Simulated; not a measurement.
**A plane-wave run on CsBr**

input.yaml

```yaml
crystal:
  lattice:
    - [4.28435, 0.0, 0.0]
    - [0.0, 4.28435, 0.0]
    - [0.0, 0.0, 4.28435]
  atoms:
    - { symbol: Cs, position: [0.0, 0.0, 0.0] }
    - { symbol: Br, position: [0.5, 0.5, 0.5] }
  symmetry: { tolerance: 0.0003 }
kpoints:
  mp_grid: { grid: [6, 6, 6], shift: [0, 0, 0] }
  band_path:
    path:
      - [0.0, 0.0, 0.0]
      - [0.0, 0.5, 0.0]
      - [0.5, 0.5, 0.0]
      - [0.0, 0.0, 0.0]
      - [0.5, 0.5, 0.5]
      - [0.0, 0.5, 0.0]
    npoints: 10
magnetization:
  spin_polarized: false
scf:
  occupations: { method: fermi_dirac }
  lower_state_search: "off"
  max_iter: 200
hamiltonian:
  pseudopotentials: { kind: paw }
  xc: pbe
basis:
  ecutwfc: 420
  fft_grid_basis: typed
output:
  forces: true
  stress: true
  eigenvalues: true
  bader: true
  populations: true
  elf: true
  write_potential: true
  volumetric_format: npy
  dos:
    e_range: [-12, 8]
    de: 0.05
    projected: { site_lists: { Br: [Br], Cs: [Cs] } }
checkpoint:
  read: saved_state
```

The saved state is an earlier solution for the same cell, perhaps on another mesh. 

Output (shortened):

```
SCF iter   1: F=—  Δρ=1.49e-4  dr2=2.70e-5
SCF iter   2: F=—  Δρ=6.74e-5  dr2=4.94e-6
SCF iter   3: F=—  Δρ=1.83e-5  dr2=2.87e-7
SCF iter   4: F=-8457.4643 eV  Δρ=2.72e-6  dr2=5.83e-9
Free energy (F): -8457.4643 eV
Harris-Foulkes:  -8457.4643 eV  (|F-HF|=2.24e-8)
Internal energy: -8457.4643 eV  (E = F + TS)
E sigma→0 (E₀):  -8457.4643 eV
Fermi energy:    5.5727 eV
--- Per-component energies (eV) ---
  E_band       = -56.7652
  E_kinetic    = 277.0474
  E_local      = -413.4273  (includes V_loc(G=0)·N_el)
  E_nonlocal   = 100.3499
  E_hartree    = 121.6220
  E_xc         = -440.1075
  E_vxc        = -231.7064  (∫ρ·V_xc dr)
  E_paw        = -7313.2972  (= ΣΔE_a)
  E_vpaw       = -32.2733  (= ΣTr[D̂ρ^β])
  E_aug_tail   =  0.0000  (compensation charges beyond the density's cutoff)
  E_ewald      = -789.6515
  E_smearing   =  0.0000  (= −TS)
--- Stress (GPa, compression-positive) ---
        1.0731       0.0000       0.0000
        0.0000       1.0731       0.0000
        0.0000       0.0000       1.0731
  P = ⅓ Tr σ = 1.0731 GPa (10.731 kbar)
--- Löwdin populations: 2 sites ---
  site symbol       q [e]
     0     Cs      8.2524
     1     Br      7.6689
  spilling = 0.0049 (of n_electrons = 16.0000)
--- Bader charges: 2 sites ---
  site symbol  charge [e]  shift [e]
     0     Cs      0.8113     0.0000
     1     Br     -0.8113     0.0000
```

Total energies depend on the potentials used, so only differences within one code and one set of settings carry meaning.

The run behind this (2 atoms in its input) took 9.5 s of wall time on one thread (processor not recorded). The program was a development build.
